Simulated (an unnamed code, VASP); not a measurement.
## Two plane-wave programs on C

The input INCAR:

```
SYSTEM = C
ALGO = Normal
EDIFF = 1E-7
EDIFFG = -0.04
ENCUT = 600
GGA = PE
IBRION = 2
ISIF = 3
ISMEAR = 0
LASPH = .TRUE.
LCHARG = .FALSE.
LREAL = .FALSE.
LWAVE = .FALSE.
NELM = 60
NSW = 90
PREC = Accurate
SIGMA = 0.1
```

The input KPOINTS:

```
k-points
0
G
  12 12 2
  0 0 0
```

The input POSCAR:

```
C
1.0
    2.3839873400      0.0000000000      0.0000000000
   -1.1919936700      2.0645936000      0.0000000000
    0.0000000000      0.0000000000      8.4811834400
C
9
Direct
    0.5000000000      0.5000000000      0.0597290300
    0.5000000000      0.0000000000      0.7263957000
    0.0000000000      0.5000000000      0.3930623700
    0.5000000000      0.5000000000      0.6069376300
    0.5000000000      0.0000000000      0.2736043000
    0.0000000000      0.5000000000      0.9402709700
    0.0000000000      0.0000000000      0.5000000000
    0.0000000000      0.0000000000      0.1666666700
    0.0000000000      0.0000000000      0.8333333300
```

Input for the unnamed code:

```yaml
crystal:
  lattice:
    - [2.38398734, 0.0, 0.0]
    - [-1.19199367, 2.0645936, 0.0]
    - [0.0, 0.0, 8.48118344]
  atoms:
    - { symbol: C, position: [0.5, 0.5, 0.05972903] }
    - { symbol: C, position: [0.5, 0.0, 0.7263957] }
    - { symbol: C, position: [0.0, 0.5, 0.39306237] }
    - { symbol: C, position: [0.5, 0.5, 0.60693763] }
    - { symbol: C, position: [0.5, 0.0, 0.2736043] }
    - { symbol: C, position: [0.0, 0.5, 0.94027097] }
    - { symbol: C, position: [0.0, 0.0, 0.5] }
    - { symbol: C, position: [0.0, 0.0, 0.16666667] }
    - { symbol: C, position: [0.0, 0.0, 0.83333333] }
basis:
  ecutwfc: 420
kpoints:
  mp_grid: { grid: [12, 12, 2] }
hamiltonian:
  xc: pbe
scf:
  occupations: { method: gaussian, width: 0.1 }
  lower_state_search: "off"
output:
  forces: true
  stress: true
  eigenvalues: true
relax:
  adjacent_minimum: "off"
  f_tol: 0.04
  max_steps: 70
  cell: { stress_tol: 0.4 }
```

Alike in both runs: task relaxation of cell and atoms; functional PBE; k mesh 12 × 12 × 2; occupations gaussian, width 0.1 eV; no spin polarisation.

|  | VASP | unnamed code |
| --- | --- | --- |
| version | VASP 6.6.1 | unnamed code |
| potentials or method | VASP PAW PBE potentials, release 64 (C) | scalar-relativistic, plane waves, PAW |
| plane-wave cutoff (eV) | 600 | 420 |
| valence electrons in the cell | 36 | 36 |

|  | VASP | unnamed code | unnamed code less VASP |
| --- | --- | --- | --- |
| gap on the k mesh at the Fermi level, each at its own relaxed structure (eV) | 1.35 | 1.36 | +0.011 |
| relaxed volume (Å³/atom) | 5.62 | 5.61 | -0.009 |
| relaxed cell length with the largest relative difference (Å) | 2.599 | 2.597 | -0.0017 |
| energy change over the relaxation (meV/atom) | -378 | -375 | +3.0 |

Caveats: the volume moved by over 15 % (VASP).

Run times:

|  | unnamed code | VASP |
| --- | --- | --- |
| wall time | 43 s | not given |
| run on | 1 thread | 1 core |
| processor | Arm Neoverse V1 | Intel Xeon Platinum 8259CL (Skylake/Cascade Lake) |
| launch command | `dft run input.yaml --threads 1 --pin off --max-ram 2560MiB --backend cpu --events-out ev --progress --plain --runs-dir out` | `mpirun -np 1 vasp_std > vasp.out` |

Each run was timed once on a host shared with other jobs, which can slow it. The unnamed code's time covers its whole relaxation, of 8 steps. The unnamed code was a development build. These times show the scale of the cost.
